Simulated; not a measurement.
The numbers come from plane-wave PAW DFT: PBE, no spin polarisation, 420 eV, 5×5×5 Γ-centred k points, gaussian occupations (width 0.0502 eV). Nothing was relaxed.

Computed maps in the lattice plane spanned by b (left to right, 6.13 Å, 19 points from zero) and c (bottom to top, 6.13 Å, 19 points from zero), 60° apart, at height 0.250 along a. The fields are smooth PAW ones with compensation charges, not the true ones near nuclei.

Valence density. Digits on a logarithmic scale: 0 up to 0.03 e/Å³, each further digit a factor of 1.6, 9 from 1.3 e/Å³ up:
```
4555421001245554444
4688753100257886544
4699996300258999754
4699999520148999964
3479999731136999985
3257999742014699985
3124688642001468875
2112355431000134554
1111122221000011222
2344321000112210001
2567753100234432000
2689996310246775310
2599999631258999631
1489999952258999952
2269999973136999974
2136999974124799985
3113689864112579985
3111245653111246665
3332212222123334444
```

ELF. Ten even steps from '0' (0.01) to '9' (0.88):
```
0256410000046531000
1488873000268885100
1588997300269989610
0488589610058967951
0179679830027976883
0048999840003899985
1005898840000378986
0000366630000025664
0000001200000000220
0134100000000000000
0589861000034431000
1799998300268886300
0799899810168999730
0499769960069978971
0079978981038965984
1028999994005898886
1002799983000478885
0000047751000014542
0011000100001000110
```

Question: The cell is K₂NaInF₆. Which atoms lie within 0.2 Å of this plane, and where (fractions of b and c)?

Answer: K at (0.25, 0.25), F at (0.77, 0.23), F at (0.77, 0.77), F at (0.23, 0.77). The whole cell:
```xyz
10
Lattice="0.0000 4.3326 4.3326 4.3326 0.0000 4.3326 4.3326 4.3326 0.0000" Properties=species:S:1:pos:R:3 pbc="T T T"
K     2.1663    2.1663    2.1663
K     6.4989    6.4989    6.4989
In    0.0000    0.0000    0.0000
Na    4.3326    4.3326    4.3326
F     1.9843    4.3326    4.3326
F     4.3326    1.9843    4.3326
F     6.6809    4.3326    4.3326
F     4.3326    6.6809    4.3326
F     4.3326    4.3326    1.9843
F     4.3326    4.3326    6.6809
```

Origin: a known structure type with other elements, at an estimated volume, so it need not be a known compound. Caveats: atoms or cell far from equilibrium.

The run behind this (10 atoms in its input) took 65 s (wall time) on one thread (processor not recorded). The program was a development build.
